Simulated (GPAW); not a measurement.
# Core-hole calculation of the O K edge in MgO (Periclase, Fm-3m)

Aim: the dependence of the O K near-edge features of MgO (Periclase, Fm-3m) on volume.

Method: X-ray absorption from dipole matrix elements to empty bands, plane-wave PAW RPBE, in GPAW 26.7.0.

The database entry behind the starting cell differs from later determinations by our own check (about 0.1 % long), so it need not match the best structure at ambient conditions.

### 1. The starting structure

It takes space group Fm-3m (No. 225, cubic). Conventional cell: a = 4.217 Å, b = 4.217 Å, c = 4.217 Å, α = 90.00°, β = 90.00°, γ = 90.00°. Mg has 6 O at 2.11 Å nearest. Nearest to O lie 6 Mg at 2.11 Å. Farther neighbours and most contacts between anions are not listed.

As a file:

```
Mg O
1.0
     0.00000    2.10850    2.10850
     2.10850    0.00000    2.10850
     2.10850    2.10850    0.00000
Mg O
1 1
Direct
  0.00000 0.00000 0.00000
  0.50000 0.50000 0.50000
```

### 2. The field without a hole

The ground state comes first: it tells whether the system has a gap, which decides how the excited electron is treated.

Contents of scf.py:

```python
import numpy as np
from ase import Atoms
from ase.parallel import parprint, paropen
from gpaw import GPAW, PW, FermiDirac, Mixer, MixerDif, setup_paths
from gpaw.test import gen
setup_paths.insert(0, '.')
gen('O', name='nch1s', xcname='RPBE', corehole=(1, 0, 0), write_xml=True)
from gpaw.mpi import world
world.barrier()

atoms = Atoms('MgO',
    cell=[[0, 2.1085, 2.1085],
     [2.1085, 0, 2.1085],
     [2.1085, 2.1085, 0]],
    scaled_positions=[[0, 0, 0],
     [0.5, 0.5, 0.5]],
    pbc=True)
atoms.calc = calc = GPAW(legacy_gpaw=True, mode=PW(500, force_complex_dtype=True), xc='RPBE', setups={1: 'nch1s'},
    kpts={'size': (10, 10, 10), 'gamma': True}, occupations=FermiDirac(0.05),
    charge=0, mixer=Mixer(0.1, 5, 50), maxiter=150,
    convergence={'density': 0.0001, 'eigenstates': 1e-6}, txt='scf.txt')
energy = atoms.get_potential_energy() + calc.get_reference_energy()
ef = calc.get_fermi_level()
out = dict(energy=energy, fermi=ef, forces=atoms.get_forces().tolist())
parprint(f'all-electron energy {energy:.4f} eV, Fermi level {ef:.4f} eV')
ev = np.array([[calc.get_eigenvalues(k, s) for k in range(len(calc.get_ibz_k_points()))] for s in range(calc.get_number_of_spins())])
out['homo'], out['lumo'], out['counts'] = ev[ev < ef].max(), ev[ev > ef].min(), sorted(set((ev < ef).sum((0, 2)).tolist()))
out['filled'] = (ev[:, 0] < ef).sum(1).tolist()
import json
with paropen('out.json', 'w') as f:
    json.dump(out, f)
```

The run is started by

```
OMP_NUM_THREADS=1 mpirun -n 4 gpaw python scf.py
```

Numbers of over 12 decimals in the logs are rounded to 6 here.

The log of the run:

```text
Input parameters:
  convergence: {density: 0.0001,
                eigenstates: 1e-06}
  kpts: {gamma: True,
         size: (10, 10, 10)}
  maxiter: 150
  mixer: {backend: pulay,
          beta: 0.1,
          method: separate,
          nmaxold: 5,
          weight: 50}
  mode: {ecut: 500.0,
         force_complex_dtype: True,
         name: pw}
  occupations: {fixmagmom: False,
                name: fermi-dirac,
                width: 0.05}
  setups: {1: nch1s}
  xc: RPBE

Initialize ...

[... PAW data sets ...]

Reference energy: -7495.614499  # eV

Spin-paired calculation

[... convergence settings ...]
Symmetries present (total): 48
  [... symmetry matrices ...]

1000 k-points: 10 x 10 x 10 Monkhorst-Pack grid + [1/20,1/20,1/20]
47 k-points in the irreducible part of the Brillouin zone
       k-points in crystal coordinates                weights
   0:     0.00000000    0.00000000    0.00000000          1/1000
   1:     0.10000000    0.10000000    0.00000000          6/1000
   2:     0.10000000    0.10000000    0.10000000          8/1000
   3:     0.20000000    0.10000000    0.10000000         12/1000
   4:     0.20000000    0.20000000    0.00000000          6/1000
   5:     0.20000000    0.20000000    0.10000000         24/1000
   6:     0.20000000    0.20000000    0.20000000          8/1000
   7:     0.30000000    0.20000000    0.10000000         24/1000
   8:     0.30000000    0.20000000    0.20000000         24/1000
   9:     0.30000000    0.30000000    0.00000000          6/1000
          ...
  46:     0.50000000    0.50000000    0.50000000          4/1000

Wave functions: Plane wave expansion
  Cutoff energy: 500.000 eV
  Number of coefficients (min, max): 468, 531
  Pulay-stress correction: 0.000000 eV/Ang^3 (de/decut=0.000000)
  Using FFTW library
  Wavefunction extrapolation:
    Improved wavefunction reuse through dual PAW basis

Occupation numbers: Fermi-Dirac:
  width: 0.0500  # eV

Eigensolver
   Davidson(niter=2)

Densities:
  Coarse grid: 16*16*16 grid
  Fine grid: 32*32*32 grid
  Total Charge: 0.000000

Density mixing:
  Method: separate
  Backend: pulay
  Linear mixing parameter: 0.1
  old densities: 5
  Width of damping distribution: 1.1
  Damping of long wavelength oscillations: 50

[... Hamiltonian set-up ...]
Number of atoms: 2
Number of atomic orbitals: 12
Number of bands in calculation: 12
Number of valence electrons: 16
Bands to converge: occupied

... initialized

Initializing position-dependent things.

Density initialized from atomic densities
Creating initial wave functions:
  12 bands from LCAO basis set

              O

       Mg

Atomic positions and initial magnetic moments

Positions:
   0 Mg     0.000000    0.000000    0.000000    ( 0.0000,  0.0000,  0.0000)
   1 O      2.108500    2.108500    2.108500    ( 0.0000,  0.0000,  0.0000)

Unit cell:
           periodic     x           y           z      points  spacing
  1. axis:    yes    0.000000    2.108500    2.108500    16     0.1522
  2. axis:    yes    2.108500    0.000000    2.108500    16     0.1522
  3. axis:    yes    2.108500    2.108500    0.000000    16     0.1522

  Lengths:   2.981869   2.981869   2.981869
  Angles:   60.000000  60.000000  60.000000

Effective grid spacing dv^(1/3) = 0.1660

iter:   1   -12.214932
iter:   2   -11.636420   -0.20  -1.02
iter:   3   -11.051658   -0.87  -1.13
iter:   4   -11.104906   -1.07  -1.44
iter:   5   -11.081313   -1.94  -1.95
iter:   6   -11.083033   -3.09  -2.68
iter:   7   -11.082220c  -3.80  -2.72
iter:   8   -11.082233c  -5.20  -2.97
iter:   9   -11.082169c  -6.04c -2.95
iter:  10   -11.083059c  -3.82  -3.01
iter:  11   -11.082652c  -5.49  -2.65
iter:  12   -11.082051c  -4.24  -2.75
iter:  13   -11.082046c  -5.48  -3.49
iter:  14   -11.082047c  -4.98  -3.71
iter:  15   -11.082036c  -6.03c -3.62
iter:  16   -11.082037c  -6.32c -4.16c

Converged after 16 iterations.

Dipole moment: (0.000000, -0.000000, 0.000000) |e|*Ang

Energy contributions relative to reference atoms: (reference = -7495.614499)

Kinetic:        +11.593365
Potential:       -8.968588
External:        +0.000000
XC:             -13.743932
Entropy (-ST):   -0.000000
Local:           +0.037118
SIC:             +0.000000
--------------------------
Free energy:    -11.082037
Extrapolated:   -11.082037

Showing only first 2 kpts
 Kpt  Band  Eigenvalues  Occupancy
  0     6      4.98768    2.00000
  0     7      4.98768    2.00000
  0     8      9.84265    0.00000
  0     9     20.97376    0.00000

  1     6      4.86898    2.00000
  1     7      4.86956    2.00000
  1     8     10.66879    0.00000
  1     9     19.33169    0.00000

Fermi level: 6.76954

Gap: 4.855 eV
Transition (v -> c):
  (s=0, k=0, n=7, [0.00, 0.00, 0.00]) -> (s=0, k=0, n=8, [0.00, 0.00, 0.00])
No difference between direct/indirect transitions

Forces in eV/Ang:
  0 Mg    0.00000    0.00000   -0.00000
  1 O     0.00000   -0.00000    0.00000
Scalar-relativistic atomic RPBE calculation for O (Oxygen, Z=8)
Core hole in 1s state (1s occupation: 2.0)
300 radial gridpoints.
|------------------------------------------------|
|------------------------------------------------|
[... the atom generator's iteration count ...]

Energy contributions:
-------------------------
Kinetic:      +74.967971
XC:            -8.356876
Potential:   -141.689200
-------------------------
Total:        -75.078106

state      eigenvalue         ekin         rmax
-----------------------------------------------
1s^2.0 :   -18.930403    29.206976        0.129
2s^2.0 :    -0.883499     3.220853        0.871
2p^4.0 :    -0.330146     2.528078        0.822
-----------------------------------------------
(units: Bohr and Hartree)

Generating PAW setup
Kinetic energy of the core from tauc = 58.460806
Cutoffs:
rc(s)=1.300
rc(p)=1.130
rc(d)=1.170
rc(vbar)=1.300
rc(comp)=1.260
rc(nct)=1.300

Kinetic energy of the core states: 58.413952
Charge: 0.0
Core electrons: 2.0
Valence electrons: 6.0
Pseudo-core charge: 0.000730
Shape function alpha=6.299
Pseudo-electron charge 5.686458
state    eigenvalue         norm
--------------------------------
2s(2) :    -0.883499     1.082694
*s    :     0.116501
2p(4) :    -0.330146     0.880085
*p    :     0.669854
*d    :     0.000000
--------------------------------

Diagonalizing with gridspacing h=0.050

state   all-electron     PAW
-------------------------------
2s:      -0.883499    -0.884611
2p:      -0.330146    -0.333898
*d:                    0.049600
*f:                    0.077138
-------------------------------
all-electron energy -7506.6965 eV, Fermi level 6.7695 eV
```

Run time: 4.8 s. Hardware: 4 MPI ranks of Intel Xeon Gold 6455B (Sapphire Rapids), shared host; peak memory 0.16 GiB.

The mesh shows a gap of 4.86 eV, so the hole is first treated in a charged cell, without the excited electron.

### 3. Reference energy of the supercell

The photon energy needs a difference of total energies, so the cell and mesh of the coming hole run are first run without a hole.

scf.py, as its differences from that of step 2:

```diff
@@ -10,11 +10,25 @@
 
-atoms = Atoms('MgO',
-    cell=[[0, 2.1085, 2.1085],
-     [2.1085, 0, 2.1085],
-     [2.1085, 2.1085, 0]],
+atoms = Atoms('Mg8O8',
+    cell=[[0, 4.217, 4.217],
+     [4.217, 0, 4.217],
+     [4.217, 4.217, 0]],
     scaled_positions=[[0, 0, 0],
-     [0.5, 0.5, 0.5]],
+     [0, 0, 0.5],
+     [0, 0.5, 0],
+     [0.5, 0, 0],
+     [0, 0.5, 0.5],
+     [0.5, 0, 0.5],
+     [0.5, 0.5, 0],
+     [0.5, 0.5, 0.5],
+     [0.25, 0.25, 0.25],
+     [0.25, 0.25, 0.75],
+     [0.25, 0.75, 0.25],
+     [0.75, 0.25, 0.25],
+     [0.25, 0.75, 0.75],
+     [0.75, 0.25, 0.75],
+     [0.75, 0.75, 0.25],
+     [0.75, 0.75, 0.75]],
     pbc=True)
-atoms.calc = calc = GPAW(legacy_gpaw=True, mode=PW(500, force_complex_dtype=True), xc='RPBE', setups={1: 'nch1s'},
-    kpts={'size': (10, 10, 10), 'gamma': True}, occupations=FermiDirac(0.05),
+atoms.calc = calc = GPAW(legacy_gpaw=True, mode=PW(500, force_complex_dtype=True), xc='RPBE', setups={8: 'nch1s'},
+    kpts={'size': (4, 4, 4), 'gamma': True}, occupations=FermiDirac(0.02),
     charge=0, mixer=Mixer(0.1, 5, 50), maxiter=150,
```

The log of the run:

```text
Input parameters:
  convergence: {density: 0.0001,
                eigenstates: 1e-06}
  kpts: {gamma: True,
         size: (4, 4, 4)}
  maxiter: 150
  mixer: {backend: pulay,
          beta: 0.1,
          method: separate,
          nmaxold: 5,
          weight: 50}
  mode: {ecut: 500.0,
         force_complex_dtype: True,
         name: pw}
  occupations: {fixmagmom: False,
                name: fermi-dirac,
[...]
--------------------------------
2s(2) :    -0.883499     1.082694
*s    :     0.116501
2p(4) :    -0.330146     0.880085
*p    :     0.669854
*d    :     0.000000
--------------------------------

Diagonalizing with gridspacing h=0.050

state   all-electron     PAW
-------------------------------
2s:      -0.883499    -0.884611
2p:      -0.330146    -0.333898
*d:                    0.049600
*f:                    0.077138
-------------------------------
all-electron energy -60053.6083 eV, Fermi level 6.4499 eV
[key lines of the parts left out:]
Converged after 23 iterations.
Dipole moment: (0.000000, 0.000000, 0.000000) |e|*Ang
Free energy:    -88.693289
Fermi level: 6.44993
```

The job ended after 23 s (4 MPI ranks; peak memory 0.29 GiB; 92 s of CPU time).

Reference energy: -60053.608 eV with the cores included.

(Continued in part 2 of 3.)

[Banner, clock and machine lines of the logs are left out without a mark of their own.]

[Logs are printed without paths, hosts, clocks, repeated set-up lines and the standing remarks that a program may print on its own settings, such as how far it seeks lower states.]

[Hosts, paths, dates, database ids (printed as entryN), source tags and the programs' standing remarks are cut or masked in the printed files.]

[Lists of maxima count a maximum above −3 eV only where it reaches 4 % of the highest in the window and stands out from its surroundings by 2 % of it (1.5 % where it reaches 55 %); shoulders and weaker maxima are passed over, and of the rest the first, up to two pre-edge ones and the few strongest are named.]
